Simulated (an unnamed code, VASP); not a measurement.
# Two plane-wave programs on LiSe

```
Li Se
1.0
     3.47915    0.00000    0.00000
     0.00000    3.31348    0.00000
     0.00000    0.00000   31.26513
Li Se
2 2
Direct
  0.00000 0.00000 0.47732
  0.50000 0.50000 0.48221
  0.00000 0.50000 0.53883
  0.50000 0.00000 0.42071
```

Change from the starting cell: strain along x +0.050, atoms relaxed.

Alike in both runs: functional PBE; dispersion D3(BJ); k mesh 12 × 12 × 1; occupations gaussian, width 0.1 eV; no spin polarisation.

The unnamed code relaxed the structure, and its values are those at the end. VASP's run is a single point on that final structure, the one shown.

```csv
,VASP,unnamed code
version,VASP 6.6.1,unnamed code
potentials or method,"VASP PAW PBE potentials, release 64 (Li_sv, Se)","scalar-relativistic, plane waves, PAW"
plane-wave cutoff (eV),520,420
valence electrons in the cell,18,38
```

|  | VASP | unnamed code | unnamed code less VASP |
| --- | --- | --- | --- |
| gap on the k mesh at the Fermi level (eV) | none | none | - |
| rms of the force components (eV/Å) | 0.008 | 0.003 | -0.0049 |

A gap of «none» marks a metal or a gap that the smearing closes. The two sets of potentials don't hold the same shells in valence. The unnamed code warned: «stress_scf_threshold_loose».

Cost of the runs:

|  | unnamed code | VASP |
| --- | --- | --- |
| wall time | 103 s | not given |
| run on | 1 thread | 1 core |
| processor | not recorded | Intel Xeon Platinum 8488C (Sapphire Rapids) |
| launch command | `dft run input.yaml --threads 1 --pin off --max-ram 3072MiB --backend cpu --events-out ev --progress --plain --runs-dir out` | `mpirun -np 1 vasp_std > vasp.out` |

Each time is that of a single run on a host shared with other jobs, which can slow it. The unnamed code's time covers its whole relaxation, of 4 steps. The unnamed code was a development build. These times show the scale of the cost.
